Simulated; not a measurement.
This run works on a generated trial structure, not on a known crystal.

Input and command of a plane-wave DFT calculation:

```yaml
crystal:
  lattice:
    - [2.9200588654, -5.0288600767, -0.0035926818]
    - [2.9200588654, 5.0288600767, -0.0035926818]
    - [-2.1002417967, 0.0, 6.7693684848]
  atoms:
    - { symbol: Nb, position: [0.6975212495, 0.3641207716, 0.002774328] }
    - { symbol: Nb, position: [0.3641207716, 0.6975212495, 0.002774328] }
    - { symbol: Mo, position: [0.9448828321, 0.9448828321, 0.9923526256] }
    - { symbol: S, position: [0.9260808629, 0.5909821635, 0.7640191151] }
    - { symbol: S, position: [0.5909821635, 0.9260808629, 0.7640191151] }
    - { symbol: S, position: [0.2497181922, 0.2497181922, 0.7983745118] }
    - { symbol: S, position: [0.3987913361, 0.0800019062, 0.2163993433] }
    - { symbol: S, position: [0.0800019062, 0.3987913361, 0.2163993433] }
    - { symbol: S, position: [0.7479429154, 0.7479429154, 0.2426799791] }
basis:
  ecutwfc: 420
kpoints:
  mp_grid: { grid: [8, 8, 6] }
hamiltonian:
  xc: pbe
scf:
  occupations: { method: fermi_dirac, width: 0.15 }
output:
  forces: true
  stress: true
  eigenvalues: true
relax:
  adjacent_minimum: "off"
  f_tol: 0.001
  max_steps: 60
  cell: { stress_tol: 0.01 }
```

```bash
dft run input.yaml --threads 4 --pin off --max-ram 8192MiB --backend cpu --events-out ev --progress --plain --runs-dir out
```

Processor: Intel(R) Xeon(R) Processor @ 2.70GHz, 4 threads, on a host shared with other jobs.

**Question.** How long does it run, and how much memory does it take?

**Answer.** About 8 min, peak memory 1.2 GiB. It solves 48 bands at 114 k points (after reduction by symmetry) with about 3901 plane waves (on the last cell), in 96 SCF iterations over 16 ionic steps.
